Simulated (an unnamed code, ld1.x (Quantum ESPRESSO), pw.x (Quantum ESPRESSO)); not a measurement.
From atom to crystal: PAW potential for vanadium

vanadium, PAW, made with ld1.x (Quantum ESPRESSO) 7.5 (PBE, scalar-relativistic). Core [Ne], reference 3s2 3p6 3d3 4s1.75 4p0.25. Waves: 3s (bound): rcut 1.25, rcutus 1.65 bohr; 4s (bound): rcut 1.25, rcutus 1.65 bohr; 3p (bound): rcut 1.45, rcutus 1.55 bohr; 4p (bound): rcut 1.45, rcutus 1.55 bohr; 3d (bound): rcut 1.95, rcutus 2.25 bohr; 3d channel at 2.05 Ry: rcut 1.95, rcutus 2.25 bohr. Local part: all-electron potential smoothed inside 1.20 bohr (lloc = -2). Core correction: Bessel-smoothed model core inside 1.50 bohr. Augmentation charge: PSQ, radius 1.35 bohr.

Crystal test: fcc V in pw.x 7.5, no spin, 15³ k-points, Fermi–Dirac smearing 0.01 Ry, cutoffs 75/600 Ry. The lattice is a test structure that the element need not adopt, and mesh and smearing are coarse.

pw.x input:

```
&control
  calculation='scf', prefix='x', pseudo_dir='./', outdir='./tmp', tstress=.true., disk_io='none'
/
&system
  ibrav=0, nat=1, ntyp=1, ecutwfc=75, ecutrho=600, nbnd=14,
  occupations='smearing', smearing='fd', degauss=0.01
/
&electrons
  conv_thr=1e-09, mixing_beta=0.4, electron_maxstep=70
/
ATOMIC_SPECIES
V 1.0 V.UPF
CELL_PARAMETERS angstrom
  0.00000000 1.91151821 1.91151821
  1.91151821 0.00000000 1.91151821
  1.91151821 1.91151821 0.00000000
ATOMIC_POSITIONS crystal
V 0.0000 0.0000 0.0000
K_POINTS automatic
15 15 15 0 0 0
```

```bash
pw.x < V.scf.in > V.scf.out
```

**Question.** How does the run end?

**Answer.** It converges; the pressure is -1.05 GPa against -0.35 GPa from all-electron LAPW.  The log shows:

```
     Exchange-correlation= SLA  PW   PBX  PBC
     number of k points=   120  Fermi-Dirac smearing, width (Ry)=  0.0100
     iteration #  1     ecut=    75.00 Ry     beta= 0.40
     total energy              =    -213.99357592 Ry
     estimated scf accuracy    <       0.10276242 Ry
     iteration #  2     ecut=    75.00 Ry     beta= 0.40
     total energy              =    -214.01907517 Ry
     estimated scf accuracy    <       0.00221278 Ry
     iteration #  3     ecut=    75.00 Ry     beta= 0.40
     total energy              =    -214.02040802 Ry
     estimated scf accuracy    <       0.00057671 Ry
     iteration #  4     ecut=    75.00 Ry     beta= 0.40
     total energy              =    -214.02047342 Ry
     estimated scf accuracy    <       0.00030620 Ry
     [... 2 iterations left out ...]
     iteration #  7     ecut=    75.00 Ry     beta= 0.40
     total energy              =    -214.02055390 Ry
     estimated scf accuracy    <       0.00000020 Ry
     iteration #  8     ecut=    75.00 Ry     beta= 0.40
     total energy              =    -214.02055394 Ry
     estimated scf accuracy    <          1.9E-09 Ry
     iteration #  9     ecut=    75.00 Ry     beta= 0.40
     total energy              =    -214.02055394 Ry
     estimated scf accuracy    <          1.1E-09 Ry
     iteration # 10     ecut=    75.00 Ry     beta= 0.40
     the Fermi energy is    15.9736 ev
!    total energy              =    -214.02055394 Ry
     estimated scf accuracy    <          6.0E-12 Ry
     smearing contrib. (-TS)   =      -0.00796823 Ry
     The total energy is F=E-TS. E is the sum of the following terms:
     one-electron contribution =     -46.10141190 Ry
     hartree contribution      =      32.38304739 Ry
     xc contribution           =     -17.30482617 Ry
     ewald contribution        =    -107.25206868 Ry
     one-center paw contrib.   =     -75.73732635 Ry
     convergence has been achieved in  10 iterations
          total   stress  (Ry/bohr**3)                   (kbar)     P=      -10.54
     Message from routine punch:
     Nothing written, as per user request (disk_io='none')
```

Cost: one of the runs behind this took 3.1 s of wall time on one thread of Arm Neoverse V1. The host was shared, so the time is rough.
